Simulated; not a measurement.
Run on fcc Pt (111), 5 layers: DFT, PBEsol, all-electron LAPW, scalar-relativistic. This run: Au in place of Pt in the middle layer.

The slab is cut from a bulk crystal relaxed on PAW files (its atoms may have been relaxed since).

Command: `dft run input.yaml --threads 2 --pin off --max-ram 4096MiB --backend cpu --events-out ev --progress --plain --runs-dir out` It took 4.5 min on 2 threads of Arm Neoverse V2 (shared host), peak memory 1.3 GiB.

```yaml
crystal:
  lattice:
    - [2.7712080012, 0.0, 0.0]
    - [-1.3856040006, 2.3999365282, 0.0]
    - [0.0, 0.0, 25.0507]
  atoms:
    - { symbol: Pt, position: [0.8333333333, 0.1666666667, 0.3196509584] }
    - { symbol: Pt, position: [0.1666666667, 0.8333333333, 0.4105097613] }
    - { symbol: Au, position: [0.5, 0.5, 0.5000000193] }
    - { symbol: Pt, position: [0.8333333333, 0.1666666667, 0.5894902467] }
    - { symbol: Pt, position: [0.1666666667, 0.8333333333, 0.6803490143] }
kpoints:
  mp_grid: { grid: [17, 17, 1] }
scf:
  occupations: { method: fermi_dirac, width: 0.08 }
hamiltonian:
  xc: pbesol
  pseudopotentials: { kind: all_electron, lapw: { basis_error: 0.001 } }
output:
  forces: true
  stress: true
  eigenvalues: true
efield:
  axis: 3
  amplitude: 0
  dipole_correction: true
```

Output:

```
LAPW: plane waves up to 8.500 Å⁻¹, error target 1.0e-3 eV per atom; small_component_spin mean_spin; Pt in spheres of 1.376 Å, 42 of its electrons in bands, Dirac shells []; Au in spheres of 1.379 Å, 43 of its electrons in bands, Dirac shells [] (how accurate: hamiltonian.pseudopotentials.lapw.basis_error, Limitations)
Engine: dft
Pseudopotentials: kind: all_electron
Pseudopotential: Pt, LAPW, valence charge 42, lapw/all_electron/scalar/gaussian/Pt, Koelling and Harmon's equation, gaussian nucleus
Pseudopotential: Au, LAPW, valence charge 43, lapw/all_electron/scalar/gaussian/Au, Koelling and Harmon's equation, gaussian nucleus
Functional definition: PBEsol
  exchange = pbesol_x
  correlation = pbesol_c
Crystal: 5 atoms, lattice volume = 166.605 Å³
Basis set: ecut = 275.29289290889653 eV, 1735 PW (Γ), exchange–correlation at level 2
Bands: 127, of which v1, the nominal top of the filled ones, is band 106 counted from 1 (105 counted from 0)
Symmetry: 6 space group operations
k-points: 33 of 289 (time reversal used)
Non-local potential: Pt, projectors of the file, none
Non-local potential: Au, projectors of the file, none
Initial density: superposition of atomic densities (neutral atoms: chi_scale 0, normalization atom)
Initial wavefunctions: plane waves of lowest kinetic energy (no species holds an atomic orbital)
Functional: x = pbesol(κ = 0.804, μ = 0.12345679012345678), c = pbesol(β = 0.046)
iter 1 solved again at ethr=2.51e-3 eV; its pass at ethr=1.00e-1 eV (dr2=5.30e0 eV) is discarded
SCF iter   1: F=—  HF=-2520355.570695 eV  |F-HF|=—  |Δ(HF+E_count)|=         —  Δρ=2.50e-2  dr2=5.30e0  ethr=2.51e-3  p=0.000 e·Å  D=1.00e-13 V/Å  ΔV_dip=-0.00 eV  dr2_dipole=5.13e-12  V_vac-E_F(+/−)=4.70/4.70 eV  ⟨swp⟩=2.1  Hψ=25944  notcnv=0
efield: sawtooth ramp at fractional position 0.9500 (placed from the atoms, in the widest stretch of the axis that holds none; the zero of the levels goes with the place), width 0.1000; the density the first Hamiltonian is built on has a dipole p = 0.000 e·Å; the dipole correction subtracts the counter field D = 4.89e-13 V/Å, which shifts the + side's vacuum level by -0.00 eV against the − side's; the planar-averaged density in the ramp window peaks in size at 3.8e-7 e/Å³
preconditioner: auto → LDOS  [metal: Δε(μ)=0.016 eV  Ē_g=12.261 eV  σ=0.080 eV  W_gap=0.05  n_scr=76 (ndim 8)  ℏωp=20.5 eV  f_vac=0.531  D(μ)=7.54/eV (n_scr^D=76)  β→1.0]
SCF iter   2: F=—  HF=-2520355.274453 eV  |F-HF|=—  |Δ(HF+E_count)|=   2.96e-1  Δρ=1.29e-2  dr2=2.43e0  ethr=2.51e-3  p=0.000 e·Å  D=3.97e-7 V/Å  ΔV_dip=-0.00 eV  dr2_dipole=9.48e-10  V_vac-E_F(+/−)=5.88/5.88 eV  ⟨swp⟩=2.9  Hψ=12219  notcnv=0
SCF iter   3: F=—  HF=-2520353.702132 eV  |F-HF|=—  |Δ(HF+E_count)|=    1.57e0  Δρ=6.26e-3  dr2=5.69e-1  ethr=1.15e-3  p=-0.000 e·Å  D=-5.03e-7 V/Å  ΔV_dip=0.00 eV  dr2_dipole=3.39e-11  V_vac-E_F(+/−)=5.79/5.79 eV  ⟨swp⟩=2.7  Hψ=12840  notcnv=0
SCF iter   4: F=—  HF=-2520353.586305 eV  |F-HF|=—  |Δ(HF+E_count)|=         —  Δρ=3.03e-3  dr2=2.06e-1  ethr=2.70e-4  p=-0.000 e·Å  D=-4.34e-7 V/Å  ΔV_dip=0.00 eV  dr2_dipole=2.38e-11  V_vac-E_F(+/−)=5.74/5.74 eV  ⟨swp⟩=2.0  Hψ=12587  notcnv=0
the basis was enlarged: its passes take 1.6 MiB over the memory plan, 2 of 2 planned eigensolver slots
SCF iter   5: F=—  HF=-2520353.564530 eV  |F-HF|=—  |Δ(HF+E_count)|=   2.18e-2  Δρ=1.33e-3  dr2=2.99e-2  ethr=9.75e-5  p=-0.000 e·Å  D=-1.62e-7 V/Å  ΔV_dip=0.00 eV  dr2_dipole=7.15e-11  V_vac-E_F(+/−)=5.89/5.89 eV  ⟨swp⟩=2.0  Hψ=11795  notcnv=0
iter 6 solved again at ethr=5.96e-7 eV; its pass at ethr=1.42e-5 eV (dr2=1.26e-3 eV) is discarded
[... lines left out ...]
--- Per-component energies (eV) ---
  E_band       = -20894.869042
  E_kinetic    = 2864011.648809
  E_xc         = -47984.261083
  E_efield     = 0.000000  (sawtooth field / dipole correction)
  E_electrostatic = -5336380.784507  (all electrons and nuclei)
  E_smearing   = -0.165026  (= −TS)
  E_closure    = 0.000000  (closes the sum)
  E_atoms      = -2520323.482157  (free atoms, spherical and without spin; not in F)
  Σ components = -2520353.561807   (vs F -2520353.561807, Δ=0.00e0)
  Basis errors (estimates in eV, not in F): energy 2.9e-4 per atom: plane waves 2.6e-4 (1.4e-4 summed), levels above the bands 1.7e-77, relativity 6.3e-8, radial functions 3.2e-5, core shells 1.3e-7; eigenvalues (radial functions only) 1.5e-6; not estimated: angular momenta, meshes, grids; target (lapw.basis_error) 1.0e-3; muffin-tin radii Pt 1.376 Å, Au 1.379 Å
--- Forces (eV/Å), atoms counted from 1 ---
  atom   1  Pt     0.00000000     0.00000000    -0.07529828
  atom   2  Pt    -0.00000000     0.00000000    -0.65300649
  atom   3  Au    -0.00000000     0.00000000    -0.00000689
  atom   4  Pt     0.00000000    -0.00000000     0.65300740
  atom   5  Pt    -0.00000000    -0.00000000     0.07530420
  max |Σ_I F_I| component: 6.49e-8 eV/Å
--- Stress (GPa, compression-positive) ---
       -1.657899      -0.000000      -0.000000
        0.000000      -1.657899       0.000000
        0.000000      -0.000000       3.473167
  P = ⅓ Tr σ = 0.0525 GPa (0.525 kbar)
--- Band table (eV; the first three rows and the last of 33) ---
  k-point 0: bands = ["-313.0352", "-313.0352", "-313.0183", "-313.0125", "-313.0125", "-293.2109", "-293.2109", "-293.2109", "-293.2109", "-293.1791", "-293.1791", "-293.1505", "-293.1505", "-293.1505", "-293.1505", "-292.9076", "-292.9076", "-292.9076", "-292.9076", "-292.7968", "-292.7968", "-292.7968", "-292.7968", "-292.7935", "-292.7935", "-95.9918", "-88.6254", "-88.6254", "-88.2503", "-88.2503", "-69.0032", "-68.9970", "-68.9970", "-68.9866", "-68.9863", "-68.9863", "-68.9734", "-57.1744", "-57.1744", "-57.1652", "-57.1652", "-57.1181", "-57.1181", "-57.1181", "-57.1181", "-57.1170", "-57.1170", "-57.1066", "-57.1066", "-57.1066", "-57.1066", "-56.8779", "-56.8779", "-56.8730", "-56.8730", "-56.7729", "-56.7729", "-56.7729", "-56.7729", "-56.7369", "-56.7369", "-56.7369", "-56.7369", "-56.7308", "-56.7308", "-47.4386", "-47.2604", "-47.2604", "-42.8168", "-42.8102", "-42.6586", "-42.6586", "-42.6584", "-42.6584", "-42.3370", "-42.3370", "-42.3370", "-42.3370", "-42.2186", "-42.2183", "-0.4939", "0.8378", "1.5737", "2.4670", "2.6289", "4.8130", "4.8130", "5.0767", "5.7398", "5.7398", "5.8862", "6.3006", "6.3006", "6.3182", "6.6541", "6.6541", "6.6939", "6.6939", "7.2126", "7.2137", "7.2137", "8.3624", "8.3624", "8.6092", "8.6092", "9.4725", "9.4725", "9.5125", "9.6498", "9.6498", "10.1767", "15.2721", "15.6085", "16.2374", "17.4812", "17.7517", "19.8001", "20.3871", "22.5816", "23.1715", "24.2373", "24.8433", "25.0793", "25.5051", "25.7256", "26.1872", "26.7122"]
  k-point 1: bands = ["-313.0352", "-313.0352", "-313.0183", "-313.0125", "-313.0125", "-293.2109", "-293.2109", "-293.2109", "-293.2109", "-293.1791", "-293.1791", "-293.1505", "-293.1505", "-293.1505", "-293.1505", "-292.9076", "-292.9076", "-292.9076", "-292.9076", "-292.7968", "-292.7968", "-292.7968", "-292.7968", "-292.7935", "-292.7935", "-95.9913", "-88.6247", "-88.6247", "-88.2496", "-88.2496", "-69.0032", "-68.9970", "-68.9970", "-68.9867", "-68.9864", "-68.9863", "-68.9734", "-57.1744", "-57.1744", "-57.1654", "-57.1654", "-57.1181", "-57.1181", "-57.1181", "-57.1181", "-57.1170", "-57.1170", "-57.1066", "-57.1066", "-57.1066", "-57.1066", "-56.8779", "-56.8779", "-56.8731", "-56.8731", "-56.7729", "-56.7729", "-56.7729", "-56.7729", "-56.7369", "-56.7369", "-56.7369", "-56.7369", "-56.7308", "-56.7307", "-47.4374", "-47.2697", "-47.2627", "-42.8147", "-42.8084", "-42.6714", "-42.6713", "-42.6617", "-42.6615", "-42.3492", "-42.3492", "-42.3400", "-42.3400", "-42.2174", "-42.2171", "-0.3722", "0.9561", "1.6920", "2.5797", "2.7503", "4.7361", "4.8940", "5.0470", "5.5129", "5.7764", "6.0278", "6.1919", "6.3450", "6.3919", "6.5764", "6.6561", "6.7280", "6.7769", "6.8262", "7.2293", "7.4161", "8.3449", "8.3493", "8.5816", "8.6670", "8.9477", "9.1173", "9.4744", "9.6549", "10.2175", "10.9054", "15.3478", "15.7008", "16.2955", "17.5417", "17.8332", "19.8928", "20.4450", "22.6753", "23.2563", "24.4099", "25.0220", "25.2186", "25.6530", "25.8322", "26.3254", "26.8261"]
  k-point 2: bands = ["-313.0352", "-313.0352", "-313.0183", "-313.0125", "-313.0125", "-293.2109", "-293.2109", "-293.2109", "-293.2109", "-293.1791", "-293.1791", "-293.1505", "-293.1505", "-293.1505", "-293.1505", "-292.9076", "-292.9076", "-292.9076", "-292.9076", "-292.7968", "-292.7968", "-292.7968", "-292.7968", "-292.7935", "-292.7935", "-95.9899", "-88.6225", "-88.6225", "-88.2474", "-88.2474", "-69.0031", "-68.9971", "-68.9970", "-68.9868", "-68.9864", "-68.9863", "-68.9733", "-57.1742", "-57.1742", "-57.1657", "-57.1657", "-57.1182", "-57.1182", "-57.1181", "-57.1181", "-57.1169", "-57.1169", "-57.1066", "-57.1066", "-57.1065", "-57.1065", "-56.8777", "-56.8777", "-56.8734", "-56.8734", "-56.7729", "-56.7729", "-56.7728", "-56.7728", "-56.7371", "-56.7371", "-56.7369", "-56.7369", "-56.7307", "-56.7307", "-47.4338", "-47.2965", "-47.2693", "-42.8090", "-42.8036", "-42.7080", "-42.7077", "-42.6707", "-42.6705", "-42.3839", "-42.3839", "-42.3486", "-42.3486", "-42.2141", "-42.2139", "-0.0188", "1.2937", "2.0275", "2.8936", "3.0904", "4.5480", "4.9215", "5.1291", "5.1918", "5.8530", "6.0065", "6.0491", "6.2869", "6.3890", "6.5050", "6.5913", "6.6586", "6.9252", "7.0159", "7.3281", "7.3771", "8.0974", "8.3120", "8.3128", "8.5239", "8.7264", "9.3147", "9.4759", "9.6659", "10.9696", "11.9435", "15.5652", "15.9772", "16.4730", "17.7422", "18.0760", "20.1669", "20.6141", "22.9338", "23.4839", "24.7863", "25.4794", "25.5097", "25.9565", "26.0075", "26.5793", "27.1179"]
  k-point 32: bands = ["-313.0352", "-313.0352", "-313.0183", "-313.0125", "-313.0125", "-293.2109", "-293.2109", "-293.2109", "-293.2109", "-293.1791", "-293.1791", "-293.1505", "-293.1505", "-293.1505", "-293.1505", "-292.9076", "-292.9076", "-292.9076", "-292.9076", "-292.7968", "-292.7968", "-292.7968", "-292.7968", "-292.7935", "-292.7935", "-95.9749", "-88.6001", "-88.6001", "-88.2254", "-88.2254", "-69.0024", "-68.9971", "-68.9970", "-68.9885", "-68.9867", "-68.9866", "-68.9726", "-57.1723", "-57.1723", "-57.1689", "-57.1689", "-57.1187", "-57.1187", "-57.1185", "-57.1185", "-57.1160", "-57.1160", "-57.1067", "-57.1067", "-57.1066", "-57.1066", "-56.8766", "-56.8766", "-56.8757", "-56.8757", "-56.7725", "-56.7725", "-56.7723", "-56.7723", "-56.7382", "-56.7381", "-56.7379", "-56.7379", "-56.7298", "-56.7298", "-47.4690", "-47.4354", "-47.3977", "-42.9413", "-42.9401", "-42.8959", "-42.8950", "-42.7643", "-42.7640", "-42.5990", "-42.5990", "-42.5562", "-42.5562", "-42.1844", "-42.1844", "3.3194", "3.6029", "3.6626", "3.9087", "4.2354", "4.8148", "4.9063", "5.1255", "5.1808", "5.5924", "5.6675", "5.8835", "6.6782", "6.7092", "6.9755", "6.9956", "7.1188", "7.2241", "7.9505", "8.2686", "8.5814", "9.0787", "9.2744", "9.4222", "9.5113", "13.6708", "13.7914", "14.7655", "15.0330", "15.1242", "15.8371", "16.5776", "16.6490", "17.6682", "17.9715", "18.5306", "19.2828", "20.0847", "20.1675", "21.3752", "22.1346", "22.4561", "22.7645", "22.8293", "23.5284", "24.0040", "24.0320"]
```

Spin–orbit coupling is left out, which matters for the heavy atoms. The cell is 1×1, so reconstructions are forbidden, and in slabs of four or five layers the relaxations can be far larger than at a real surface.
